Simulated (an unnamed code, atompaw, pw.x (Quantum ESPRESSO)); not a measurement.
# nitrogen: does the PAW (atompaw) potential hold in the solid?

```json
{"Element": "nitrogen", "Generator": "atompaw 4.2.0.5", "Type": "PAW", "Functional": "PBE", "Relativity": "scalar-relativistic", "Frozen core": "[He]", "Valence charge": "5", "Reference configuration": "2s2 2p3", "Partial waves": "2s (bound): rc 2.05 bohr; 2s channel at 0.6 Ry: rc 2.05 bohr; 2p (bound): rc 2.00 bohr; 2p channel at 2.4 Ry: rc 2.05 bohr; 3d channel at 0.4 Ry: rc 2.05 bohr; 3d channel at 2.6 Ry: rc 2.05 bohr", "Local potential": "troulliermartins scheme with l = 3 at 0 Ry, radius 1.80 bohr", "Core correction": "smooth core density matched at 1.85 bohr", "Augmentation charge": "besselshape compensation charge, radius 1.65 bohr; PAW radius 2.05 bohr; waves and projectors: custom rrkj gramschmidtortho"}
```

Crystal test: fcc N in pw.x 7.5, no spin, 18³ k-points, Fermi–Dirac smearing 0.01 Ry, cutoffs 40/400 Ry. The reference is all-electron LAPW (unnamed code) with the same functional, mesh and smearing; V0 and B0 come from Birch–Murnaghan fits to the pressures at five volumes. Errors are pseudo minus all-electron; Δ is the rms difference of the E(V) curves that follow from these fits, minima aligned, over ±6 % about the mean V0. Mesh and smearing are coarse, so the numbers serve the comparison and aren't converged zero-temperature values; the lattice is a test structure that the element need not adopt. Spin polarisation is left out.

```csv
V (Å³/atom),P all-electron (GPa),P pseudo (GPa)
7.222,10.44,16.21
7.412,5.03,10.44
7.602,0.28,5.36
7.792,-3.90,0.87
7.982,-7.58,-3.10
```

All-electron: a0 = 3.123 Å (V0 = 7.61 Å³/atom), B0 = 177.0 GPa.

Pseudopotential: mean pressure error (GPa): +5.10; a0 (Å): 3.152; a0 error (%): +0.94; B0 error (%): -4.4; Δ (meV/atom): 8.2. This is a poor potential for the solid.

**Question.** At the middle volume, how do free energy and pressure move when the wave cutoff is lowered (ecutrho held at 400 Ry)?

**Answer.**

| cutoff (Ry) | shift of F (meV/atom) | shift of P (GPa) |
| --- | --- | --- |
| 18 | +234.7 | -3.35 |
| 24 | +89.0 | -5.00 |
| 32 | +7.6 | -1.20 |

The run at the middle volume (195 k-points, 6 iterations) took about 5.2 s on one core of a shared host (AMD EPYC 9R45 96-Core Processor, 96 threads, 376 GiB, load 84).
